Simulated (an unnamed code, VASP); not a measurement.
# Two plane-wave programs on H21C12N7

```xyz
40
Lattice="7.6563 0.0000 0.0000 0.0000 7.6563 0.0000 0.0000 0.0000 7.6563" Properties=species:S:1:pos:R:3 pbc="T T T"
N     3.0342    7.4071    0.1559
N     6.8344    2.0059    4.5441
N     2.9699    7.1704    3.3015
N     3.1221    3.9868    7.4551
N     2.2350    3.5916    3.0463
N     7.3011    7.0987    6.9974
N     5.4493    4.3734    2.3688
H     2.7230    6.6349   -0.4271
H     3.4202    6.9543    0.9831
H     2.1706    7.8328    0.4831
H     5.6966    3.3990    7.1492
H     5.3863    1.6565    7.2832
H     6.9881    2.2932    7.6705
H     5.0067    6.3879    5.5629
H     3.6052    5.3365    5.7274
H     4.8312    4.9520    4.4990
H     2.2894    2.5465    4.8412
H     3.0416    1.2854    5.8965
H     1.3647    1.7270    6.1233
H     1.0585    6.1218    1.6618
H     0.8632    4.8134    0.4998
H    -0.3009    4.9750    1.8322
H     8.0741    7.3092    3.9730
H     8.5711    5.6828    4.4843
H     6.8768    5.9935    4.0659
H     4.2171    1.6426    3.2678
H     3.9186    1.7649    1.5370
H     5.5193    1.2424    2.1400
C     6.1281    2.4088    7.0110
C     6.5181    2.1941    5.6378
C     4.3047    5.7640    5.0104
C     3.5874    6.5457    4.0435
C     2.3417    2.1182    5.8470
C     2.7594    3.1344    6.7671
C     0.7467    5.0865    1.5452
C     1.5788    4.2495    2.3628
C     7.7690    6.4217    4.5293
C     7.5069    6.7931    5.9010
C     4.6693    1.9038    2.3151
C     5.0929    3.2787    2.3382
```

Alike in both runs: functional r2SCAN; dispersion D3(BJ); k mesh 1 × 1 × 1; occupations fermi-dirac, width 0.05 eV; no spin polarisation.

The unnamed code relaxed the structure, and its values are those at the end. VASP's run is a single point on that final structure, the one shown.

|  | VASP | unnamed code |
| --- | --- | --- |
| version | VASP 6.6.1 | unnamed code |
| potentials or method | VASP PAW PBE potentials, release 64 (N, H, C) | scalar-relativistic, plane waves, PAW |
| plane-wave cutoff (eV) | 520 | 500 |
| valence electrons in the cell | 104 | 104 |

The unnamed code gave:

| Item | Value |
| --- | --- |
| gap on the k mesh at the Fermi level (eV) | 5.57 |
| rms of the force components (eV/Å) | 0.080 |
| dispersion energy (meV/atom) | -27.4 |

Question: What did VASP give for the same quantities?

Answer: gap on the k mesh at the Fermi level (eV): 5.57; rms of the force components (eV/Å): 0.233; dispersion energy (meV/atom): -27.4.

One of these differences is far larger than is usual between the two programs; its cause wasn't traced. The functional is the same, so the differences come from potentials, cutoffs and numerics. The unnamed code warned: «dispersion_damping_borrowed».

Caveats: the standard files for N, O and F lose accuracy on very short bonds; the PAW data sets were made with another functional, which shifts forces and pressure a little (VASP). r2SCAN opens gaps a little over a GGA but as a rule still falls short of measured ones.

Cost of the runs:

|  | unnamed code | VASP |
| --- | --- | --- |
| wall time | 6.5 min | not given |
| run on | 1 thread | 1 core |
| processor | Arm Neoverse V1 | Intel Xeon Platinum 8488C (Sapphire Rapids) |
| launch command | `dft run input.yaml --threads 1 --pin off --max-ram 3072MiB --backend cpu --events-out ev --progress --plain --runs-dir out` | `mpirun -np 1 vasp_gam > vasp.out` |

Each run was timed once on a host shared with other jobs, which can slow it. The unnamed code's time covers its whole relaxation, of 14 steps. The unnamed code was a development build.
